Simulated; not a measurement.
## zincblende-structured TaP

Level of theory: DFT, PBEsol, scalar-relativistic, no spin polarisation; plane waves to 420 eV with PAW datasets, Γ-centred 10×10×10 mesh, 0.05 eV Gaussian smearing. The datasets are the program's generated set soft_2.

```yaml
crystal:
  lattice:
    - [0.00000, 2.75878, 2.75878]
    - [2.75878, 0.00000, 2.75878]
    - [2.75878, 2.75878, 0.00000]
  atoms:
    - { symbol: Ta, position: [0.00000, 0.00000, 0.00000] }
    - { symbol: P, position: [0.25000, 0.25000, 0.25000] }
```

This is a trial structure; measured cells of the compound in the Crystallography Open Database are in space group I41/amd.

The cell above was scaled in volume, its shape and atoms being fixed by the lattice's symmetry. Energies are counted from the cell above.

```tsv
V (Å³/atom)	ΔE (meV/atom)	P (GPa)
20.16	14.6	5.8
20.58	?	?
21.00	0.0	0.0
21.42	3.2	-2.5
21.84	12.7	-4.7
```

Q: Fill in the withheld row.

A: ΔE (meV/atom): 3.6, P (GPa): 2.7.

Q: What do the points give for the equilibrium volume, the bulk modulus and its pressure derivative (third-order Birch–Murnaghan)?

A: V0 = 21.00 Å³/atom, B0 = 130 GPa, B0′ = 4.0.

B0·V0 = 129.7 GPa × 21.00 Å³ = 17.00 eV/atom sets the scale: near the minimum ΔE ≈ ½ B0 V0 x², with x = V/V0 − 1, and a pressure of 1.3 GPa squeezes the volume by about 1 %. At the ends of the curve: x = −4.0 % predicts 13.7 meV/atom and the run gives 14.6; x = +4.0 % predicts 13.5 meV/atom and the run gives 12.7. The lopsidedness is anharmonic: atoms resist being pushed together more than being pulled apart.

Spin–orbit coupling, which matters for such heavy elements, is left out. The run is a metal.

Timing: 5 of the runs behind this (PBEsol single point; inputs of 2 atoms) took 1.3 to 6.1 s of wall time each (median 1.4 s), on 4 threads (processor not recorded). The program was a development build.
